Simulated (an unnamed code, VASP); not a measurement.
# C215N (N_C): VASP beside the unnamed code, part 2 of 2

Aim: how closely do two programs agree when they are given the same cell, functional and k mesh? Of the first pair: The structure shown is the start of the unnamed-code relaxation below; VASP solves that cell, so the two are compared at the walk's first step.

VASP 6.6.1 and the unnamed code.

So far. Step 3 (VASP: single point, PBEsol, start cell, pair 1): The run ends at a pressure of 4.69 GPa, with forces up to 4.2 eV/Å.

### Step 6. VASP: single point, PBEsol, relaxed atoms in a fixed cell, pair 2

Level of this step: PBEsol; plane waves and PAW (C, N) (VASP).

The same cell, functional and mesh now go to VASP, with its own data sets.

File INCAR:

```
SYSTEM = C215N
PREC = Accurate
ENCUT = 520
EDIFF = 1E-06
NELM = 120
ISMEAR = 0
SIGMA = 0.01
LREAL = Auto
ALGO = Normal
GGA = PS
NELECT = 864
NBANDS = 583
LORBIT = 11
LWAVE = .FALSE.
LCHARG = .FALSE.
ISIF = 2
ISYM = 0
LASPH = .TRUE.
GGA_COMPAT = .FALSE.
EFERMI = MIDGAP
```

File POSCAR:

```
C215N
1.0
   10.6361331000      0.0000000000      0.0000000000
    0.0000000000     10.6361331000      0.0000000000
    0.0000000000      0.0000000000     10.6361331000
C N
215 1
Direct
    0.0000100000      0.9999800000      0.0000700000
    0.0000000000      0.1666200000      0.1667100000
[... 9 atom lines left out ...]
    0.1667800000      0.1667500000      0.3331400000
[... 3 atom lines left out ...]
    0.2502000000      0.2501700000      0.4173900000
[... 10 atom lines left out ...]
    0.1667800000      0.3330500000      0.1668400000
[... 3 atom lines left out ...]
    0.2502000000      0.4173000000      0.2502500000
[... 3 atom lines left out ...]
    0.1664200000      0.3333400000      0.5000700000
    0.1664200000      0.4999800000      0.3334300000
    0.0831800000      0.4166800000      0.4167700000
[... 1 atom line left out ...]
    0.2502100000      0.4160600000      0.5832700000
    0.2502100000      0.5831900000      0.4161400000
[... 3 atom lines left out ...]
    0.1668000000      0.5002600000      0.6666600000
[... 14 atom lines left out ...]
    0.1668000000      0.6665600000      0.5003500000
[... 14 atom lines left out ...]
    0.3330800000      0.1667500000      0.1668400000
[... 3 atom lines left out ...]
    0.4173300000      0.2501700000      0.2502600000
[... 3 atom lines left out ...]
    0.3333700000      0.1663900000      0.5000700000
[... 1 atom line left out ...]
    0.5000100000      0.1663900000      0.3334300000
    0.4167100000      0.0831500000      0.4167700000
    0.4160900000      0.2501800000      0.5832800000
[... 1 atom line left out ...]
    0.5832200000      0.2501800000      0.4161400000
[... 9 atom lines left out ...]
    0.3333700000      0.4999800000      0.1664800000
    0.5000100000      0.3333400000      0.1664800000
[... 1 atom line left out ...]
    0.4167100000      0.4166800000      0.0832400000
    0.4160900000      0.5831900000      0.2502700000
    0.5832200000      0.4160600000      0.2502700000
[... 1 atom line left out ...]
    0.3327400000      0.3327100000      0.3328000000
    0.3327900000      0.5006000000      0.5007000000
    0.5006400000      0.3327500000      0.5007000000
    0.5006400000      0.5006100000      0.3328500000
    0.4173500000      0.5832000000      0.5832800000
    0.5832300000      0.4173200000      0.5832900000
    0.5832300000      0.5832000000      0.4174100000
    0.3333700000      0.3333400000      0.6670300000
[... 2 atom lines left out ...]
    0.5000300000      0.5000000000      0.6670400000
    0.4167200000      0.4166900000      0.7503000000
[... 5 atom lines left out ...]
    0.5002900000      0.6665600000      0.1668600000
[... 5 atom lines left out ...]
    0.3333700000      0.6669400000      0.3334300000
[... 1 atom line left out ...]
    0.5000300000      0.6669500000      0.5000900000
[... 1 atom line left out ...]
    0.4167200000      0.7502100000      0.4167800000
[... 3 atom lines left out ...]
    0.3331000000      0.6665700000      0.6666600000
[... 16 atom lines left out ...]
    0.6665900000      0.1667700000      0.5003500000
[... 15 atom lines left out ...]
    0.6665900000      0.5002600000      0.1668600000
[... 6 atom lines left out ...]
    0.6669700000      0.3333400000      0.3334300000
    0.6669800000      0.5000000000      0.5000900000
[... 2 atom lines left out ...]
    0.7502400000      0.4166900000      0.4167800000
[... 19 atom lines left out ...]
    0.6666000000      0.6665700000      0.3331600000
[... 15 atom lines left out ...]
    0.4167000000      0.4166600000      0.4167500000
```

File KPOINTS:

```
Points of the shifted mesh
1
Reciprocal
 0.2500000000  0.2500000000  0.2500000000 1
```

PAW data sets: C and N (PBE family, release 64).

The run is started by

```bash
export OMP_NUM_THREADS=3
mpirun -np 1 vasp_std
```

The program printed:

```text
[banner, memory and clock lines left out]
running    1 mpi-ranks, on    1 nodes
[...]
Offloading initialized ...    1 GPUs detected
[...]
[... a notice as in an earlier step ...]

 LDA part: xc-table for (Slater+PW92), standard interpolation
 POSCAR, INCAR and KPOINTS ok, starting setup
[...]
entering main loop
       N       E                     dE             d eps       ncg     rms          rms(c)
DAV:   1     0.262981557087E+04    0.26298E+04   -0.46004E+05  1166   0.146E+03
DAV:   2    -0.191848723561E+04   -0.45483E+04   -0.43233E+04  1421   0.289E+02
DAV:   3    -0.215788201064E+04   -0.23939E+03   -0.23708E+03  1460   0.624E+01
DAV:   4    -0.216269128040E+04   -0.48093E+01   -0.47912E+01  1476   0.879E+00
DAV:   5    -0.216279789347E+04   -0.10661E+00   -0.10646E+00  1460   0.129E+00BRMIX: very serious problems
 the old and the new charge density differ
 old charge density:   865.00000 new  864.00000
    0.594E+01
DAV:   6    -0.210655373206E+04    0.56244E+02   -0.38111E+01  1404   0.811E+00    0.349E+01
DAV:   7    -0.208737254911E+04    0.19181E+02   -0.52616E+01  1340   0.917E+00    0.710E+00
DAV:   8    -0.208738692793E+04   -0.14379E-01   -0.26202E+00  1396   0.235E+00    0.164E+00
DAV:   9    -0.208738435788E+04    0.25700E-02   -0.19008E-01  1404   0.619E-01    0.512E-01
[...]
DAV:  13    -0.208738362280E+04   -0.59718E-05   -0.98690E-05  1548   0.229E-02    0.133E-02
DAV:  14    -0.208738363266E+04   -0.98605E-05   -0.76505E-05  1436   0.118E-02    0.114E-02
DAV:  15    -0.208738363277E+04   -0.11421E-06   -0.26730E-06  1060   0.273E-03
   1 F= -.20873836E+04 E0= -.20873836E+04  d E =0.000000E+00
```

From OUTCAR (step 6):

```text
  FREE ENERGIE OF THE ION-ELECTRON SYSTEM (eV)
  ---------------------------------------------------
  free  energy   TOTEN  =     -2087.3836327715 eV

  energy  without entropy=    -2087.3836327715  energy(sigma->0) =    -2087.38363277
```

The run ends at a pressure of 2.23 GPa, with forces up to 0.016 eV/Å.

### Step 7. Differences

The two programs side by side:

```tsv
quantity	unnamed code	VASP	difference
gap on the k mesh (eV)	4.187	4.186	+0.001
```

A gap on the mesh is an upper bound, since the band edges may lie between its points. The cell carries a charge of +1 e against a uniform background, so its pressure also hangs on how the neutralising background is counted, and in a defect's cell a gap may be the spacing between its levels.

### Step 8. What came out

```yaml
r_m_s_force_difference_single_point_pbesol_start_cell_pair_1: 1.4 % of the r.m.s. force
difference_in_gap_on_the_k_mesh_single_point_pbesol_relaxed_atoms_in_a_fixed_cell_pair_2: 8.2e-4 eV
```

In words: The r.m.s. force difference is 1.4 % of the r.m.s. force (single point, PBEsol, start cell, pair 1), within the 3 % picked in this series as the mark of a large difference. How closely two codes agree says nothing of how well the functional describes the real material.

[Lines on the potential files, build, host, timing and source positions are cut from VASP's logs without a mark.]

[Logs are printed without paths, hosts, clocks, repeated set-up lines and the standing remarks that a program may print on its own settings, such as how far it seeks lower states.]

[Hosts, paths, dates, database ids (printed as entryN), source tags and the programs' standing remarks are cut or masked in the printed files.]

[VASP runs that did not converge can be left out without a line of their own.]
